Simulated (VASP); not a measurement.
# Os: convergence, self-consistent run

Os, P-3m1 (no. 164), 2 atoms in the cell. PBEsol, spin-orbit coupling; PAW potentials Os (PBE set). VASP 6.6.1. The cell is changed on purpose: last atom moved by 0.08 Å along z, cell strained by -1.0% along z.

Wanted: energy within 10 meV/atom.

What the run is for: energy.

POSCAR:
```
Os
1.0
    2.7341000000      0.0000000000      0.0000000000
   -1.3670500000      2.3678000565      0.0000000000
    0.0000000000      0.0000000000      4.2765030000
Os
2
Direct
    0.6666666700      0.3333333300      0.7500000000
    0.3333333300      0.6666666700      0.2685198000
```

The series start from Plane-wave cutoff (eV): 300; Smearing width (eV): 0.1; k-point mesh: 15 × 15 × 9; Precision mode (PREC): Accurate; Highest l that the mixer handles (LMAXMIX): 4; Density mixing: defaults. Each series keeps the choices made before it, and each single choice may use up half of a tolerance.

## Plane-wave cutoff (eV)

| Plane-wave cutoff (eV) | Energy less reference (meV/atom) | SCF iterations | Time (s) |
|---|---|---|---|
| 230 | 23 | 13 | 39 |
| 260 | 16 | 13 | 42 |
| 300 | 8 | 14 | 41 |
| 340 | 4 | 14 | 59 |
| 410 | 1 | 14 | 94 |
| 510 (reference) | 0 | 14 | 119 |

Chosen: 340, the loosest value from which every tighter one stays within half of the tolerance.

## Smearing width (eV)

| Smearing width (eV) | Energy less reference (meV/atom) | SCF iterations |
|---|---|---|
| 0.4 | 0 | 14 |
| 0.3 | 0 | 14 |
| 0.2 | 0 | 14 |
| 0.15 | 0 | 14 |
| 0.1 | 0 | 14 |
| 0.05 (reference) | 0 | 14 |

Chosen: 0.4.

These runs use the 15 × 15 × 9 mesh, and narrower widths need denser meshes.

## k-point mesh

| k-point mesh | Energy less reference (meV/atom) | SCF iterations | Time (s) |
|---|---|---|---|
| 5 × 5 × 3 | 60 | 14 | 6.3 |
| 6 × 6 × 4 | 28 | 14 | 9.2 |
| 8 × 8 × 5 | -23 | 14 | 13 |
| 10 × 10 × 6 | 7 | 14 | 20 |
| 13 × 13 × 7 | 0 | 14 | 33 |
| 15 × 15 × 9 | 1 | 14 | 56 |
| 18 × 18 × 10 | 2 | 14 | 78 |
| 22 × 22 × 12 (reference) | 0 | 14 | 131 |

Chosen: 13 × 13 × 7.

## Precision mode (PREC)

| Precision mode (PREC) | Energy less reference (meV/atom) | SCF iterations | Time (s) |
|---|---|---|---|
| SingleN | crashed | 6 | 8.5 |
| Normal | 0 | 14 | 21 |
| Accurate (reference) | 0 | 14 | 33 |

Chosen: Normal.

## Highest l that the mixer handles (LMAXMIX)

| Highest l that the mixer handles (LMAXMIX) | Energy less reference (meV/atom) | SCF iterations | Time (s) |
|---|---|---|---|
| 4 | 0 | 14 | 21 |
| 2 | 0 | 14 | 21 |
| 6 | 0 | 14 | 21 |

Chosen: 4; no other choice that stays within half of the tolerance saves 30 % of the time.

## Density mixing

| Density mixing | Energy less reference (meV/atom) | SCF iterations | Time (s) |
|---|---|---|---|
| defaults | 0 | 14 | 21 |
| AMIX=0.8 | 0 | 14 | 21 |
| AMIX=0.4 IMIX=1 | 0 | 17 | 25 |
| WC=0 | 0 | 15 | 22 |
| AMIX=0.1 | 0 | 17 | 25 |
| AMIX=0.2 | 0 | 14 | 21 |
| MIXPRE=2 | 0 | 14 | 21 |

Chosen: defaults.

## All choices together

| Input | Energy less reference (meV/atom) | Time (s) |
|---|---|---|
| the program's defaults (naive) | 91 | 2.0 |
| chosen settings | 4 | 21 |
| reference settings throughout | 0 | 271 |

The tolerance is met.

## The input

INCAR:
```
SYSTEM = Os
  ALGO = Normal
  EDIFF = 1E-6
  ENCUT = 340
  GGA = PS
  GGA_COMPAT = .False.
  ISIF = 2
  ISMEAR = 1
  LASPH = .True.
  LCHARG = .False.
  LMAXMIX = 4
  LORBIT = 11
  LREAL = .False.
  LSORBIT = .True.
  LWAVE = .False.
  MAGMOM = 0 0 0 0 0 0
  NELM = 200
  PREC = Normal
  SIGMA = 0.4
```

KPOINTS:
```
Automatic mesh
0
Gamma
  13 13 7
  0 0 0
```

Commands:
```
cat potpaw_PBE.64/Os/POTCAR > POTCAR
mpirun -np 1 vasp_ncl > vasp.out
```

The chosen input took VASP 6.6.1 21 s on 1 core (Intel Xeon 6975P-C (Granite Rapids)), a shared host.

## An input that fails: too few electronic steps

The electronic loop stops at its limit of 6 steps.

Changes against the starting input:
```
- NELM = 200
+ NELM = 6
```
